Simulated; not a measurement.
A strain series on a free-standing Janus 1T monolayer of HfOS with r2SCAN; the unstrained cell is the r2SCAN minimum. Note: simulated data, non-magnetic, for a generated structure that need not be the stable one.

Input of the unstrained run:
```yaml
crystal:
  lattice:
    - [3.4033412159, 0.0, 0.0]
    - [-1.701670608, 2.9473799507, 0.0]
    - [0.0, 0.0, 29.8531385176]
  atoms:
    - { symbol: Hf, position: [0.0, 0.0, 0.309675593] }
    - { symbol: O, position: [0.3333333333, 0.6666666667, 0.3377110105] }
    - { symbol: S, position: [0.6666666667, 0.3333333333, 0.2570409154] }
  periodic: [true, true, false]
kpoints:
  mp_grid: { grid: [12, 12, 1] }
  band_path:
    path:
      - [0.0, 0.0, 0.0]
      - [0.5, 0.0, 0.0]
      - [0.3333333333, 0.3333333333, 0.0]
      - [0.0, 0.5, 0.0]
    npoints: 1
hamiltonian:
  xc: r2scan
scf:
  occupations: { method: fixed }
  n_extra_bands: 4
output:
  forces: true
  stress: true
  eigenvalues: true
```

Its main results, and the levels near the gap at the points of the path (eV from the Fermi energy, bands numbered from 0, names kept under strain):
```
Crystal: 3 atoms, lattice volume = 299.455 Å³
Basis set: ecut = 500 eV, 7633 PW (Γ)
Symmetry: 6 space group operations
Space group: P3m1 (ITA 156)
k-points: 19 of 144 (time reversal used)
Free energy (F): -17212.530390 eV
Fermi energy:    -5.890718 eV
--- Forces (eV/Å), atoms counted from 1 ---
  atom   1  Hf      0.00000      0.00000      0.00303
  atom   2  O       0.00000      0.00000    -0.00196
  atom   3  S       0.00000      0.00000    -0.00068
--- 2D stress c σ (N/m, compression-positive) ---
       -0.001637       0.000000       0.000000
        0.000000      -0.001637       0.000000
        0.000000       0.000000       0.000000
  P = ½ c Tr σ = -0.0016 N/m
```
```tsv
point	band_16	band_17	band_18	band_19	band_20	band_21
Γ	-2.030	0.000	0.000	2.933	2.933	3.587
M	-3.237	-1.809	-1.237	2.382	4.231	5.051
K	-2.698	-2.509	-2.120	3.194	3.605	5.068
(0,1/2,0)	-3.237	-1.809	-1.237	2.382	4.231	5.051
```

In-plane biaxial +2.0 %. The input changes in these blocks:
```yaml
crystal:
  lattice:
    - [3.4714080402, 0.0, 0.0]
    - [-1.7357040201, 3.0063275498, 0.0]
    - [0.0, 0.0, 29.8531385176]
  atoms:
    - { symbol: Hf, position: [0.0, 0.0, 0.3096982728] }
    - { symbol: O, position: [0.3333333333, 0.6666666667, 0.336766545] }
    - { symbol: S, position: [0.6666666667, 0.3333333333, 0.2579627011] }
  periodic: [true, true, false]
kpoints:
  mp_grid: { grid: [12, 12, 1] }
  band_path:
    path:
      - [0.0, 0.0, 0.0]
      - [0.5, 0.0, 0.0]
      - [0.3333333333, 0.3333333333, 0.0]
      - [0.0, 0.494792, 0.0]
    npoints: 1
```

```
Crystal: 3 atoms, lattice volume = 311.553 Å³
Basis set: ecut = 500 eV, 7933 PW (Γ)
Symmetry: 6 space group operations
Space group: P3m1 (ITA 156)
k-points: 19 of 144 (time reversal used)
Free energy (F): -17212.490352 eV
Fermi energy:    -6.038652 eV
--- Forces (eV/Å), atoms counted from 1 ---
  atom   1  Hf      0.00000      0.00000      0.00068
  atom   2  O       0.00000      0.00000    -0.00034
  atom   3  S       0.00000      0.00000     0.00000
--- 2D stress c σ (N/m, compression-positive) ---
       -3.072235       0.000000       0.000000
        0.000000      -3.072235       0.000000
        0.000000       0.000000       0.000000
  P = ½ c Tr σ = -3.0722 N/m
```
```tsv
point	band_16	band_17	band_18	band_19	band_20	band_21
Γ	-1.752	0.000	0.000	3.015	3.015	3.599
M	-2.859	-1.556	-1.213	2.630	4.107	4.933
K	-2.341	-2.258	-1.888	3.267	3.570	5.232
(0,0.495,0)	-2.859	-1.555	-1.213	2.630	4.107	4.933
```

r2SCAN: the gap goes from 2.382 to 2.630 eV (+0.248 eV).

Uniaxial -4.0 % along x, other directions held. The input changes in these blocks:
```yaml
crystal:
  lattice:
    - [3.2672075673, 0.0, 0.0]
    - [-1.6336037836, 2.9473799507, 0.0]
    - [0.0, 0.0, 29.8531385176]
  atoms:
    - { symbol: Hf, position: [0.0008543171, 0.0017086341, 0.3096277951] }
    - { symbol: O, position: [0.3306782572, 0.6613565144, 0.3386876299] }
    - { symbol: S, position: [0.6684674257, 0.3369348515, 0.2561120939] }
  periodic: [true, true, false]
kpoints:
  mp_grid: { grid: [12, 12, 1] }
  band_path:
    path:
      - [0.0, 0.0, 0.0]
      - [0.5, 0.0, 0.0]
      - [0.3333333333, 0.3333333333, 0.0]
      - [0.0, 0.494792, 0.0]
    npoints: 1
output:
  forces: true
  stress: true
  eigenvalues: true
  write_density: true
  write_potential: true
  elf: true
  volumetric_format: npy
```

```
Crystal: 3 atoms, lattice volume = 287.477 Å³
Basis set: ecut = 500 eV, 7247 PW (Γ)
Symmetry: 2 space group operations
Space group: Cm (ITA 8)
k-points: 43 of 144 (time reversal used)
Free energy (F): -17212.457510 eV
Fermi energy:    -5.570270 eV
--- Forces (eV/Å), atoms counted from 1 ---
  atom   1  Hf      0.00000    -0.00078      0.00218
  atom   2  O       0.00000      0.00038      0.00095
  atom   3  S       0.00000      0.00041    -0.00305
--- 2D stress c σ (N/m, compression-positive) ---
        6.026362       0.000000       0.000000
        0.000000       1.303964       0.000000
        0.000000       0.000000       0.000000
  P = ½ c Tr σ = 3.6652 N/m
```
```tsv
point	band_16	band_17	band_18	band_19	band_20	band_21
Γ	-2.497	-0.307	0.000	2.433	2.888	3.282
M	-3.796	-2.192	-1.550	1.948	4.148	5.136
K	-3.251	-2.934	-2.505	2.930	3.482	4.672
(0,0.495,0)	-3.801	-2.299	-1.157	1.865	4.145	4.960
```

r2SCAN: the gap goes from 2.382 to 1.865 eV (-0.517 eV); the edges go from Γ → M to Γ → Γ–M (0.99).

In-plane biaxial +0.5 %. The input changes in these blocks:
```yaml
crystal:
  lattice:
    - [3.420357922, 0.0, 0.0]
    - [-1.710178961, 2.9621168505, 0.0]
    - [0.0, 0.0, 29.8531385176]
  atoms:
    - { symbol: Hf, position: [0.0, 0.0, 0.3096860443] }
    - { symbol: O, position: [0.3333333333, 0.6666666667, 0.337470756] }
    - { symbol: S, position: [0.6666666667, 0.3333333333, 0.2572707186] }
  periodic: [true, true, false]
```

```
Crystal: 3 atoms, lattice volume = 302.457 Å³
Basis set: ecut = 500 eV, 7705 PW (Γ)
Symmetry: 6 space group operations
Space group: P3m1 (ITA 156)
k-points: 19 of 144 (time reversal used)
Free energy (F): -17212.527816 eV
Fermi energy:    -5.928336 eV
--- Forces (eV/Å), atoms counted from 1 ---
  atom   1  Hf      0.00000      0.00000      0.00132
  atom   2  O       0.00000      0.00000    -0.00066
  atom   3  S       0.00000      0.00000    -0.00031
--- 2D stress c σ (N/m, compression-positive) ---
       -0.816140       0.000000       0.000000
        0.000000      -0.816140       0.000000
        0.000000       0.000000       0.000000
  P = ½ c Tr σ = -0.8161 N/m
```
```tsv
point	band_16	band_17	band_18	band_19	band_20	band_21
Γ	-1.958	0.000	0.000	2.954	2.954	3.600
M	-3.140	-1.745	-1.230	2.448	4.198	5.021
K	-2.606	-2.445	-2.061	3.214	3.596	5.116
(0,1/2,0)	-3.140	-1.745	-1.230	2.448	4.198	5.021
```

r2SCAN: the gap goes from 2.382 to 2.448 eV (+0.066 eV).

Spin-orbit coupling is left out, which matters wherever the heavy atoms make up the band edges.

For some runs the program warns that the potential is rough where the density is thin, which bears on empty states near the vacuum.

Time and hardware: 4 timed runs behind this (r2SCAN single point; inputs of 3 atoms) took 12 to 30 s of wall time each, on 4 threads of Arm Neoverse V1. Launch command: `dft run input.yaml --threads 4 --pin off --max-ram 5529MiB --backend cpu --events-out ev --progress --plain --runs-dir out`. The hosts were shared, and the program was a development build.
